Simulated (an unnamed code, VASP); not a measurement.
MoS2: VASP beside the unnamed code

```
CELL_PARAMETERS angstrom
3.15394 0.00000 0.00000
-1.57697 2.73139 0.00000
0.00000 0.00000 18.63496
ATOMIC_POSITIONS crystal
Mo 0.00000 0.00000 0.29877
S 0.33333 0.66667 0.38288
S 0.33333 0.66667 0.21465
```

Alike in both runs: task single point; functional PBE; dispersion D3(BJ); k mesh 9 × 9 × 1; occupations gaussian, width 0.05 eV; no spin polarisation.

|  | VASP | unnamed code |
| --- | --- | --- |
| version | VASP 6.6.1 | unnamed code |
| potentials or method | VASP PAW PBE potentials, release 64 (Mo_sv, S) | scalar-relativistic, plane waves, PAW |
| plane-wave cutoff (eV) | 520 | 420 |
| valence electrons in the cell | 26 | 26 |

|  | VASP | unnamed code | unnamed code less VASP |
| --- | --- | --- | --- |
| gap on the k mesh at the Fermi level (eV) | 1.78 | 1.78 | -0.004 |
| least direct gap on the mesh (eV) | 1.78 | 1.78 | -0.004 |
| rms of the force components (eV/Å) | 0.006 | 0.000 | -0.0057 |

Atom by atom the forces differ by 0.006 eV/Å (rms over components).
